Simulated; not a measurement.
An input (plane waves, PAW) for ThSb, relaxed from a PbO-type start to space group P4/mmm (read at 0.02 Å) that has something wrong with it:

```yaml
crystal:
  lattice:
    - [5.5414683789, 0.0, 0.0]
    - [0.0, 5.5414683789, 0.0]
    - [0.0, 0.0, 3.8799693055]
  atoms:
    - { symbol: Th, position: [0.5, 0.0, 0.499866739] }
    - { symbol: Th, position: [0.0, 0.5, 0.500133261] }
    - { symbol: Sb, position: [0.0, 0.0, 0.0] }
    - { symbol: Sb, position: [0.5, 0.5, 0.0] }
basis:
  ecutwfc: 420
  ecutrho_ratio: 4
kpoints:
  mp_grid: { grid: [6, 6, 8] }
hamiltonian:
  xc: pbe
scf:
  occupations: { method: gaussian, width: 0.05 }
  max_iter: 5
output:
  forces: true
  stress: true
```

Launched as:
```sh
dft run input.yaml --threads 2 --pin off --max-ram 3072MiB --backend cpu --events-out ev --progress --plain --runs-dir out
```

Q: What is wrong with it?

A: Too few SCF iterations. Against the sound input: scf.max_iter: 5.

What the program printed:

SCF trace (energy estimate counted from the last row):
```tsv
iteration	ΔE (eV)	density residual (eV)
1	-2.2e-04	1.75e-2
2	1.1e-03	5.62e-3
3	-6.8e-05	2.98e-4
4	3.0e-06	4.53e-5
5	0.000	1.84e-6
```

```
Error: did not converge after 5 iterations: dr2 = 1.84e-6 (threshold 1.19e-7), under the density mixer `msr1`, which `scf.mixing.algorithm: auto` chose by the deck's other keys (type `scf.mixing.algorithm: msr1` to keep it); raise `scf.max_iter`, which need not help a stalled SCF, or adjust the mixing (`scf.mixing`) or, under a smearing, its width (`scf.occupations.width`, in either direction: another width is another result); this SCF holds its density and magnetisation to the symmetry operations that it keeps, and cannot end on a state that breaks one of them: if the state sought breaks one, re-run with `crystal.symmetry.detect: false`, without `crystal.symmetry.time_reversal: true`, on a non-collinear deck whose state breaks time reversal, with `crystal.symmetry.time_reversal: false` beside it (there exact exchange or a DFT+U term alone can polarise the run; a magnetic state wants starting …
```

The run ended without convergence. Cost: 4.5 s on 2 threads of Arm Neoverse V1, on a shared host, peak memory 0.44 GiB. The run before the change (PBE, 420 eV, 6×6×8 mesh) gave:

| run | P (GPa) | gap on the mesh (eV) | cell moment (μB) | largest force component (eV/Å) |
| --- | --- | --- | --- | --- |
| sound | -2.6 | metal | – | 0.001 |

This is a trial structure; measured cells of the compound in the Crystallography Open Database are in space group Fm-3m (rock salt).
